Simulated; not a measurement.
## Run, CsCaF₃

Input file of the program:

```yaml
crystal:
  lattice:
    - [4.409219, 0.0, 0.0]
    - [0.0, 4.409219, 0.0]
    - [0.0, 0.0, 4.409219]
  atoms:
    - { symbol: F, position: [0.0, 0.5, 0.5] }
    - { symbol: F, position: [0.5, 0.0, 0.5] }
    - { symbol: F, position: [0.5, 0.5, 0.0] }
    - { symbol: Cs, position: [0.0, 0.0, 0.0] }
    - { symbol: Ca, position: [0.5, 0.5, 0.5] }
kpoints:
  mp_grid: { grid: [3, 3, 3], shift: [0, 0, 0] }
magnetization:
  spin_polarized: false
scf:
  occupations: { method: fermi_dirac }
hamiltonian:
  pseudopotentials: { kind: paw }
  xc: hse06
basis:
  ecutwfc: 420
  fft_grid_basis: typed
output:
  forces: true
  stress: true
  eigenvalues: true
  bader: true
  populations: true
  elf: true
  write_potential: true
  volumetric_format: npy
  dos:
    e_range: [-12, 8]
    de: 0.05
    projected: { site_lists: { Ca: [Ca], Cs: [Cs], F: [F] } }
```

Excerpt of what it printed:

```
Warning: output.stress: scf.convergence.dr2_threshold = 1e-7 eV (the SCF's general default) is looser than the 5e-10 eV advised for a printed stress (1e-10 eV for each atom of the cell: 5).
Warning: output.stress: scf.exx.energy_threshold = 1e-6 eV is looser than the 5e-8 eV advised for a stress under a hybrid functional (1e-8 eV for each atom of the cell: 5). Every SCF of the exchange loop can meet its threshold on dr2 while the loop round them stops early: no threshold on dr2 bounds what that leaves in the stress. Set scf.exx.energy_threshold to 5e-8 eV or tighter.
Pseudopotentials: kind: paw
Pseudopotential: F, paw, valence charge 7, recommended cutoff 420 eV (normal), F.paw
Pseudopotential: Cs, paw, valence charge 9, recommended cutoff 420 eV (normal), Cs.paw
Pseudopotential: Ca, paw, valence charge 10, recommended cutoff 420 eV (normal), Ca.paw
Functional definition: HSE06
  exchange = pbe_x - a*pbe_x_sr(omega) + a*exact_x_sr(omega)
  correlation = pbe_c
Crystal: 5 atoms, lattice volume = 85.721 Å³
Basis set: ecut = 420 eV, 1743 PW (Γ), exchange–correlation on 60×60×60 points (8 copies of the dense FFT grid, shifted against one another)
Bands: 25, of which v1, the nominal top of the filled ones, is band 20 counted from 1 (19 counted from 0)
Symmetry: 48 space group operations
Space group: Pm-3m (ITA 221), of the structure as read, at distance tolerance 4.4e-5 Å
k-points: 4 of 27
Initial density: superposition of atomic densities (neutral atoms: chi_scale 0, normalization atom), corrected by the library's trained network
Free energy (F): -9926.8390 eV
Frozen-core exchange: fock
Harris-Foulkes:  -9926.8390 eV  (|F-HF|=8.29e-10)
Internal energy: -9926.8390 eV  (E = F + TS)
E sigma→0 (E₀):  -9926.8390 eV
Fermi energy:    6.7866 eV
--- Per-component energies (eV) ---
  E_band       = -300.6421
  E_kinetic    = 1054.3252
  E_local      = -2797.8617  (includes V_loc(G=0)·N_el)
  E_nonlocal   = 309.8313
  E_hartree    = 1057.3114
  E_xc         = -445.0583
  E_vxc        = -486.0254  (∫ρ·V_xc dr)
  E_exx        = -125.6728  (= α·E_x^exact, valence–valence)
  E_paw        = -6518.9804  (= ΣΔE_a)
  E_vpaw       = -244.1964  (= ΣTr[D̂ρ^β])
  E_aug_tail   = 0.0062  (compensation charges beyond the density's cutoff)
  E_ewald      = -2460.3394
  E_core_change = -0.4006  (= ΣΔE_core)
  E_smearing   =  0.0000  (= −TS)
--- Stress (GPa, compression-positive) ---
        5.7273       0.0000       0.0000
        0.0000       5.7273       0.0000
        0.0000       0.0000       5.7273
  P = ⅓ Tr σ = 5.7273 GPa (57.273 kbar)
--- Löwdin populations: 5 sites ---
  site symbol       q [e]
     0      F      7.7999
     1      F      7.7999
     2      F      7.7999
     3     Cs      8.0902
     4     Ca      8.2433
  spilling = 0.0067 (of n_electrons = 40.0000)
--- Bader charges: 5 sites ---
  site symbol  charge [e]  shift [e]
     0      F     -0.8607     0.0003
     1      F     -0.8607     0.0003
     2      F     -0.8607     0.0003
     3     Cs      0.9110     0.0000
     4     Ca      1.6710     0.0008
```

Origin: a known structure type with other elements, at an estimated volume, so it need not be a known compound. Caveats: the exchange threshold is loose for a stress; the SCF threshold is loose for a stress; hybrid functional on a coarse k mesh.

Time and hardware: the run behind this (5 atoms in its input) needed 21 s on 2 threads (processor not recorded). The program was a development build.
